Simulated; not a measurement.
# GaF: phonons with LDA

The system is GaF.

```
Ga F
1.0
     0.00000    2.57696    2.57696
     2.57696    0.00000    2.57696
     2.57696    2.57696    0.00000
Ga F
1 1
Cartesian
  1.2885 1.2885 1.2885
  0.0000 0.0000 0.0000
```

The cell was built by a generator and needn't be a form met in nature.

```
Program             : unnamed code
Task                : phonons
Functional          : LDA
Potentials or basis : built-in PAW
Cutoff              : 420 eV (not typed: the program's choice for these potentials)
k mesh              : 7 × 7 × 7
Occupations         : fixed
Spin                : no spin polarisation
```

* Band gap on the k mesh: 1.16 eV, direct
* Electronic dielectric tensor (diagonal): 8.42
* Born charges (mean of the diagonal): Ga +1.38; F -1.38 e
* Highest phonon frequency at Γ, LO-TO splitting left out: 148 cm⁻¹
* Static dielectric tensor (diagonal): 16.77

Levels at points of the mesh, in eV from the valence-band top:
```
           k point  band 8  band 9  band 10  band 11  band 12  band 13
(0.00, 0.00, 0.00)   -5.52   -5.52    -5.35     6.64     6.64     6.64
```

Phonon frequencies in cm⁻¹ (negative: imaginary):
| q point | frequencies |
| --- | --- |
| (0.000, 0.000, 0.000) | 0 0 0 148 148 148 |

Electronic dielectric tensor:
```
8.42 0.00 0.00
0.00 8.42 0.00
0.00 0.00 8.42
```

Born effective charge tensors (e):
atom 1, Ga
```
1.38 0.00 0.00
0.00 1.38 0.00
0.00 0.00 1.38
```
atom 2, F
```
-1.38  0.00  0.00
 0.00 -1.38  0.00
 0.00  0.00 -1.38
```

Static dielectric tensor, electrons and zone-centre modes:
```
16.77  0.00  0.00
 0.00 16.77  0.00
 0.00  0.00 16.77
```

Run time: 19 s on 2 threads of Intel(R) Xeon(R) Platinum 8488C (Sapphire Rapids), on a shared host, peak memory 0.56 GiB.

Caveat: odd divisions of the mesh miss points on the zone boundary, where band edges often lie, so the gap on the mesh can be too wide. A k mesh can miss the band edges.
